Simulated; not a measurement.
## Ta started on a Si site next to a Si vacancy in α-quartz SiO2, 71 atoms, charge +1

All numbers come from an electronic-structure code (PAW, plane waves, no spin–orbit coupling) at the single k point (¼, ¼, ¼) without its symmetry partners. The atoms were relaxed with PBEsol in a fixed cell; other functionals are single points on those atoms unless said otherwise. The valence top and gap of the host come from its small cell on a dense mesh, with the band extrema sought between the mesh points, lined up by the mean potential, PBEsol gap 5.72 eV, HSE06 gap 7.67 eV. The charge correction uses an assumed dielectric constant of 4.5.

Relaxed structure:

```
CELL_PARAMETERS angstrom
9.90164 0.00000 0.00000
-4.95082 8.57507 0.00000
0.00000 0.00000 10.88588
ATOMIC_POSITIONS crystal
Si 0.23675 0.99994 0.16688
Si 0.24088 0.49453 0.17087
Si 0.23535 0.51810 0.67273
Si 0.72855 0.99778 0.16488
Si 0.73423 0.00021 0.66375
Si 0.73433 0.50019 0.16210
Si 0.73997 0.50064 0.66150
Si 0.99623 0.22332 0.33542
Si 0.99472 0.24001 0.83092
Si 0.99819 0.73340 0.33029
Si 0.00523 0.72948 0.84066
Si 0.51449 0.23191 0.32728
Si 0.48972 0.22984 0.82345
Si 0.49969 0.73464 0.33401
Si 0.50350 0.74143 0.83595
Si 0.25859 0.26294 0.99990
Si 0.26724 0.75938 0.00713
Si 0.26521 0.77058 0.49730
Si 0.74966 0.25804 0.99401
Si 0.77081 0.26386 0.49553
Si 0.76546 0.76766 0.99962
Si 0.76479 0.76378 0.49839
Ta 0.27466 0.25937 0.52302
O 0.20892 0.13353 0.10774
O 0.23448 0.16556 0.67120
O 0.21015 0.62870 0.11455
O 0.20957 0.65584 0.61651
O 0.70065 0.13141 0.10417
O 0.70307 0.13080 0.60119
O 0.70738 0.63661 0.10653
O 0.70545 0.63094 0.60469
O 0.37091 0.07317 0.27279
O 0.36440 0.07039 0.74069
O 0.36780 0.56736 0.28062
O 0.36547 0.57953 0.77948
O 0.85589 0.06771 0.27515
O 0.86906 0.07795 0.76719
O 0.87060 0.57181 0.26588
O 0.87768 0.57883 0.76505
O 0.45585 0.29043 0.44702
O 0.40915 0.28182 0.92671
O 0.42686 0.79155 0.44308
O 0.43132 0.79677 0.94591
O 0.93729 0.29521 0.44321
O 0.91152 0.29682 0.92953
O 0.92486 0.78767 0.43908
O 0.92887 0.79189 0.94138
O 0.11366 0.17557 0.40610
O 0.11729 0.20859 0.90405
O 0.13334 0.70408 0.38930
O 0.13078 0.69154 0.90183
O 0.65189 0.20484 0.37871
O 0.61198 0.19024 0.89046
O 0.63531 0.70800 0.39069
O 0.63802 0.71044 0.89004
O 0.08264 0.35244 0.22887
O 0.07507 0.37404 0.72481
O 0.07444 0.86979 0.22792
O 0.09889 0.87830 0.74087
O 0.57360 0.36741 0.22441
O 0.57810 0.36911 0.72387
O 0.56605 0.86205 0.22336
O 0.57296 0.87085 0.72749
O 0.30453 0.42944 0.06168
O 0.29839 0.45399 0.55879
O 0.29038 0.92189 0.06065
O 0.27087 0.93691 0.52580
O 0.77952 0.42265 0.04998
O 0.79435 0.42495 0.55392
O 0.79343 0.92936 0.05842
O 0.79343 0.92503 0.55907
```

Chemical potentials μ are those of reference phases of the elements at zero temperature by the same functional (the usual solids, diamond for C, grey Sn, and the molecules H2, N2, O2, F2, Cl2, Br2 and S8).

```
functional  E(defect) − E(host) − Σ nμ + q·E_VBM (eV)  monopole (eV)  alignment (eV)  formation energy at E_F = VBM (eV)         moment (μB)            wall time, shared host
    PBEsol                                      14.08           0.47           -0.10                               14.45  2.0 (absolute 4.0)  93 s on NVIDIA H100 (relaxation)
```

(1) Estimate the formation energy and moment that HSE06 gives on these atoms.

HSE06 one-electron levels near the gap (the ten most localised at most), from the host's valence top, not corrected for the charge's images:

```tsv
level (eV)	spin	filling	atoms sharing it	element of the atom with most weight
0.11	down	1.00	17.4	O
0.28	down	1.00	5.3	O
2.35	down	0.00	2.4	O
3.15	down	0.00	3.2	O
3.37	down	0.00	2.6	O
3.71	down	0.00	2.7	O
6.87	up	0.00	2.6	Ta
6.91	down	0.00	2.6	Ta
7.16	up	0.00	2.6	Ta
7.26	down	0.00	2.8	Ta
```

PBEsol tends to spread a hole over several anions where a hybrid would trap it on one, and single points on PBEsol atoms lack that distortion.

All elements are taken at their own reference at once; growth conditions shift these energies, within the limits that competing phases set.

One k point and a cell of this size can leave errors of several tenths of an eV in such numbers.

Results:

(1) 14.02 eV at E_F = VBM (13.58 eV before the monopole term 0.47 eV and the alignment -0.03 eV), moment 4.0‡ μB.

‡ the moment ended far from its start, and no run at another spin was made to compare.
